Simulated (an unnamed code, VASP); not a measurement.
# One calculation of Mg3Sb2, two programs

```
Mg Sb
1.0
     4.56965    0.00000    0.00000
    -2.28483    3.95744    0.00000
     0.00000    0.00000    7.23994
Mg Sb
3 2
Direct
  0.00000 0.00000 0.00000
  0.33333 0.66667 0.63365
  0.66667 0.33333 0.36635
  0.33333 0.66667 0.22875
  0.66667 0.33333 0.77125
```

Alike in both runs: task single point; functional PBE; k mesh 6 × 6 × 4; occupations fermi-dirac, width 0.02 eV; non-collinear spin, spin-orbit coupling.

|  | VASP | unnamed code |
| --- | --- | --- |
| version | VASP 6.6.1 | unnamed code |
| potentials or method | VASP PAW PBE potentials, release 64 (Mg, Sb) | plane waves, PAW |
| plane-wave cutoff (eV) | 520 | 420 |
| valence electrons in the cell | 16 | 60 |

VASP gave:

- pressure (GPa): 0.9
- largest component of the traceless stress (GPa): 0.15
- rms of the force components (eV/Å): 0.066
- net moment per atom (μB): 0.00

Q: Which values does the unnamed code return?

A: Pressure (GPa): 0.9; largest component of the traceless stress (GPa): 0.15; rms of the force components (eV/Å): 0.058; net moment per atom (μB): 0.00.

Atom by atom the forces differ by 0.008 eV/Å (rms over components). With one functional, cell and mesh, what is left measures potentials, basis and numerics. The two sets of potentials don't hold the same shells in valence.

Time and hardware:

|  | VASP | unnamed code |
| --- | --- | --- |
| wall time | not given | 18 s |
| run on | 1 core | 4 threads |
| processor | Intel Xeon Platinum 8488C (Sapphire Rapids) | Arm Neoverse V1 |
| launch command | `mpirun -np 1 vasp_ncl > vasp.out` | `dft run input.yaml --threads 4 --pin off --max-ram 7372MiB --backend cpu --events-out ev --progress --plain --runs-dir out` |

Each time is that of a single run on a host shared with other jobs, which can slow it. A run may also have computed things that aren't shown. The unnamed code was a development build.
